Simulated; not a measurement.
# Gradients around a point defect in ZnO with Na replacing Zn

Defect: Na replacing Zn, cell charge -1, 48 atoms; a supercell of ZnO (wurtzite type, P6_3mc) built from a COD entry, with the ions relaxed around the defect (PBE).

```
CELL_PARAMETERS angstrom
6.49862 0.00000 0.00000
-4.87396 8.44195 0.00000
0.00000 0.00000 10.41142
ATOMIC_POSITIONS crystal
Na 0.16848 0.22684 0.25288
Zn 0.16603 0.22184 0.74588
Zn 0.16675 0.55424 0.24922
Zn 0.16500 0.55565 0.74984
Zn 0.17135 0.89318 0.24869
Zn 0.16639 0.88795 0.74964
Zn 0.66354 0.21787 0.24716
Zn 0.66751 0.22279 0.74951
Zn 0.66828 0.55739 0.24864
Zn 0.66946 0.55630 0.74985
Zn 0.66349 0.88814 0.24714
Zn 0.66478 0.88690 0.74979
Zn 0.33358 0.11152 0.99964
Zn 0.33374 0.11115 0.50044
Zn 0.33372 0.44472 0.99851
Zn 0.33464 0.44513 0.50155
Zn 0.33271 0.77775 0.00197
Zn 0.33273 0.77720 0.49806
Zn 0.83271 0.11063 0.99993
Zn 0.83224 0.10991 0.49993
Zn 0.83320 0.44376 0.00170
Zn 0.83209 0.44282 0.49722
Zn 0.83369 0.77770 0.00155
Zn 0.83403 0.77840 0.49789
O 0.34222 0.10466 0.18399
O 0.33460 0.10956 0.69240
O 0.35122 0.46643 0.18283
O 0.33604 0.44740 0.69339
O 0.32754 0.77522 0.19096
O 0.33239 0.77699 0.68859
O 0.81052 0.10122 0.18428
O 0.82905 0.10857 0.69210
O 0.83260 0.44367 0.19186
O 0.83329 0.44438 0.68792
O 0.83788 0.78050 0.19113
O 0.83376 0.77784 0.68855
O 0.16680 0.22264 0.46179
O 0.16625 0.22251 0.93719
O 0.16637 0.55487 0.44081
O 0.16460 0.55631 0.93877
O 0.16722 0.88884 0.44066
O 0.16535 0.88735 0.93861
O 0.66605 0.22099 0.43994
O 0.66842 0.22421 0.93790
O 0.66749 0.55594 0.44039
O 0.67049 0.55643 0.93894
O 0.66523 0.88766 0.43956
O 0.66448 0.88602 0.93893
```

Atoms are numbered from 1 in the order listed; like atoms form one site, named after its first atom.

The defect sits at fractional position (0.1685, 0.2268, 0.2529).

Computed with an electronic-structure code: DFT, r2SCAN, plane waves and PAW, scalar-relativistic, 500 eV cutoff, Γ-centred 3×2×2 k-points, Fermi–Dirac smearing 0.01 eV, cell charge -1.

Conventions: |V_zz| ≥ |V_yy| ≥ |V_xx|, η = (V_xx − V_yy)/V_zz, C_Q = eQV_zz/h.

Moments used: Q(23Na) = 104.0 mb; Q(17O) = -25.58 mb; Q(67Zn) = 122.0 mb.

The last gradient column comes from a run on the pure host: its own cell of 4 atoms at the same lattice, r2SCAN, 12×12×7 k-points, ions relaxed with PBE. Small differences can come from the two k-meshes.

Question: List the sites by distance from the defect with their parameters.

Answer: The run is not spin-polarised.

```csv
site,atoms alike,distance (Å),V_zz (10²¹ V/m²),η,C_Q (MHz),V_zz (η) in the pure host
Na,1,0.00,-0.20,0.95,-0.504,Zn 0.53 (0.00)
O25,1,2.13,-6.72,0.11,4.16,-0.27 (0.00)
O31,1,2.14,-6.78,0.06,4.19,-0.27 (0.00)
O27,1,2.15,-6.86,0.01,4.24,-0.27 (0.00)
O37,1,2.18,-6.80,0.03,4.21,-0.27 (0.00)
Zn16,1,3.18,-2.67,0.42,-7.87,0.53 (0.00)
Zn20,1,3.19,-2.76,0.53,-8.14,0.53 (0.00)
Zn3,1,3.20,-2.73,0.71,-8.07,0.53 (0.00)
Zn14,1,3.21,-2.78,0.50,-8.21,0.53 (0.00)
Zn15,1,3.22,-2.57,0.04,-7.57,0.53 (0.00)
Zn9,1,3.24,-2.78,0.67,-8.19,0.53 (0.00)
Zn7,1,3.24,3.66,0.10,10.8,0.53 (0.00)
Zn6,1,6.13,-0.39,0.79,-1.16,0.53 (0.00)
O30,1,6.69,0.28,0.95,-0.170,-0.27 (0.00)
```

The nearest sites are listed, then the nearest (where missing) and the farthest of each element: 14 of 48 sites, with |V_zz| up to 3.19 on the others.

Against the pure host, among the host's own atoms, the gradient tensor moves most on O27 at 2.15 Å, by 6.96 along its most changed direction (V_zz from -0.27 to -6.86, now along another axis); on O30, the farthest listed (6.69 Å), it moves by 0.15. On O25, O31, O27, Zn16, Zn20, Zn3, Zn14, Zn9, Zn6 and O30 the largest value lies along another axis than in the host, so the two V_zz can't be compared directly.

The impurity has 4 O at 2.13–2.18 Å; also 1 O at 3.29 Å.

The defect repeats with the cell of 48 atoms, so it feels its images. Zn7, Zn6 and O30 lie about as near to a second image as to the first, so V_zz and η there (zeros too) aren't those beside a lone defect. The shape of the repeated cell lowers the symmetry of the defect's site from 3m to 1, so η and the spread among like neighbours partly reflect the cell. A uniform background compensates the cell's charge. With these PAW files V_zz is typically within 2 to 3 % of all-electron values, but misses above 10 % occur on Zn. Where η is near 1 the sign of V_zz means little.

Timing: of two timed runs behind this (inputs of 4 to 48 atoms), the shorter took 44 s of wall time and the longer 88 s, on 1 to 4 threads of Arm Neoverse N1 or Intel Xeon 6975P-C (Granite Rapids). Launch command of the longer: `dft run input.yaml --threads 4 --pin off --max-ram 8192MiB --backend cpu --events-out ev --progress --plain --runs-dir out`. The machines were shared with other jobs. The program was a development build.
